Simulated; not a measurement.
The calculation used DFT PBE, scalar-relativistic, plane waves, PAW. All cells share a 420 eV cutoff and Γ-centred k meshes spaced at most about 0.3 Å⁻¹ (about 0.25 or finer for metals, 2π included). No spin polarisation.

Each guess is relaxed in cell and atoms at zero pressure, on a coarse mesh first where it starts far from rest and then on a converged one. The steps can't lower the symmetry of the start, but it can rise. Energies are static (0 K, no zero-point motion).

Two unrelaxed guesses for SiB5:

Guess 1.

```xyz
6
Lattice="4.4497 0.0000 0.0000 -2.2248 3.8535 0.0000 0.0000 0.0000 4.1827" Properties=species:S:1:pos:R:3 pbc="T T T"
Si    0.0000    0.0000    0.0000
B     3.0174    0.0000    2.0914
B     0.7162    1.2404    2.0914
B    -1.5087    2.6131    2.0914
B     2.2249    1.2845    0.0000
B     0.0000    2.5690    0.0000
```

Guess 2.

```xyz
6
Lattice="4.3589 0.0000 0.0000 -2.1795 3.7750 0.0000 0.0000 0.0000 3.5035" Properties=species:S:1:pos:R:3 pbc="T T T"
Si    0.0000    0.0000    0.0000
B     0.0000    2.5167    0.0000
B     2.1795    1.2583    0.0000
B     2.1795    0.0000    1.7518
B     1.0897    1.8875    1.7518
B    -1.0897    1.8875    1.7518
```

Question: Which guess leads to the lower structure, and by how much?

Answer: Guess 2 ends lower, by 186 meV/atom. Guess 1: P-62m at 12.0 Å³/atom → P-62m at 8.0 Å³/atom; Guess 2: P6/mmm at 9.6 Å³/atom → P6/mmm (CaCu5 type) at 7.8 Å³/atom. Counting B atoms around Si (those within 1.25 times the shortest such distance or 1.15 times the sum of covalent radii; the shortest distance is added where it is long for a bond), the end of guess 1 has Si 6 and the end of guess 2 has Si 18 from 2.5 Å. The end of guess 1 holds B–B nets (shortest 1.88 Å); the end of guess 2 holds B–B bonds in all directions (shortest 1.89 Å). End of guess 1. Conventional cell: a = 3.444 Å, c = 4.664 Å. Around Si lie 6 B at 1.99 Å; B on a site of symmetry -6 has 3 Si at 1.99 Å and 3 B at 1.99 Å; B on a site of symmetry m2m is surrounded by 2 B at 1.88 Å and 4 B at 2.04 Å. End of guess 2. Conventional cell: a = 4.374 Å, c = 2.821 Å. Si has 18 B at 2.53–2.60 Å and 2 Si at 2.82 Å; around B on a site of symmetry -6m2 lie 6 B at 1.89 Å, 3 B at 2.53 Å and 3 Si at 2.53 Å; around B on a site of symmetry mmm lie 4 B at 1.89 Å, 4 B at 2.19 Å and 4 Si at 2.60 Å.

Ends held by symmetry can be saddle points. Neither end is the lowest form computed: that has space group P-6m2 (No. 187) and lies 0.76 eV/atom below the better end. Even the lowest of the cells shown lies +1.21 eV/atom against the elements. No dispersion correction is applied, so the spacing and binding between layers, chains or molecules are poorly described (P-62m), and this can change margins and order among such cells. Some structure types and database cells were kept out of the candidates from the start, so a known form may be missing.
